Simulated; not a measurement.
All numbers below come from DFT PBE, scalar-relativistic, plane waves, PAW. All cells share a 420 eV cutoff and Γ-centred k meshes spaced at most about 0.3 Å⁻¹ (about 0.25 or finer for metals, 2π included). No spin polarisation.

Each guess is relaxed in cell and atoms at zero pressure, on a coarse mesh first where it starts far from rest and then on a converged one. The steps can't lower the symmetry of the start, but it can rise. Energies are static (0 K, no zero-point motion).

Two unrelaxed guesses for BeAu₂S₂:

A.

```xyz
5
Lattice="-2.0122 2.8476 4.2327 2.0122 -2.8476 4.2327 2.0122 2.8476 -4.2327" Properties=species:S:1:pos:R:3 pbc="T T T"
Be    0.0000    0.0000    0.0000
S     0.0000    1.2000    4.2327
S     2.0122    1.6476    0.0000
Au    2.0122    0.0000    2.4454
Au    0.0000    2.8476    1.7873
```

B.

```xyz
5
Lattice="4.0005 0.0000 0.0000 0.0000 4.0005 0.0000 0.0000 0.0000 6.9021" Properties=species:S:1:pos:R:3 pbc="T T T"
Be    2.0003    2.0003    3.4511
S     0.0000    2.0003    3.4511
S     2.0003    0.0000    3.4511
Au    0.0000    2.0003    0.0000
Au    2.0003    0.0000    0.0000
```

**Question.** Where do they end, and which end is lower?

**Answer.** B ends lower, by 13 meV/atom. A: Immm at 19.4 Å³/atom → Immm at 22.7 Å³/atom; B: P4/mmm at 22.1 Å³/atom → P4/mmm at 18.3 Å³/atom. Counting S atoms around Au and Be (those within 1.25 times the shortest such distance or 1.15 times the sum of covalent radii; the shortest distance is added where it is long for a bond), the end of A has Be 4, Au 6 from 4.0 Å and the end of B has Be 4, Au 2. The end of A holds S–S pairs (shortest 2.13 Å); in the end of B the shortest S–S distance is 3.06 Å. End of A. Conventional cell: a = 3.188 Å, b = 4.663 Å, c = 15.241 Å. Be has 4 S at 2.04 Å; S is surrounded by 2 Be at 2.04 Å, 1 S at 2.13 Å and 1 S at 2.54 Å; Au is surrounded by 4 Au at 2.82 Å and 2 Au at 3.19 Å. End of B. Conventional cell: a = 4.321 Å, c = 4.910 Å. Around Be lie 4 S at 2.16 Å; S is surrounded by 2 Be at 2.16 Å and 2 Au at 2.45 Å; Au has 2 S at 2.45 Å.

Ends held by symmetry can be saddle points. Neither end is the lowest form computed: that has space group I4/mmm (No. 139) and lies 121 meV/atom below the better end. Even the lowest of the cells shown lies +0.14 eV/atom against the elements. For metals, differences of a few meV/atom aren't resolved. Weakly bound directions are ill-defined at this level, which has no dispersion term (Immm), and this can change margins and order among such cells. These runs have no spin–orbit coupling, which can matter for Au. Some structure types and database cells were kept out of the candidates from the start, so a known form may be missing.
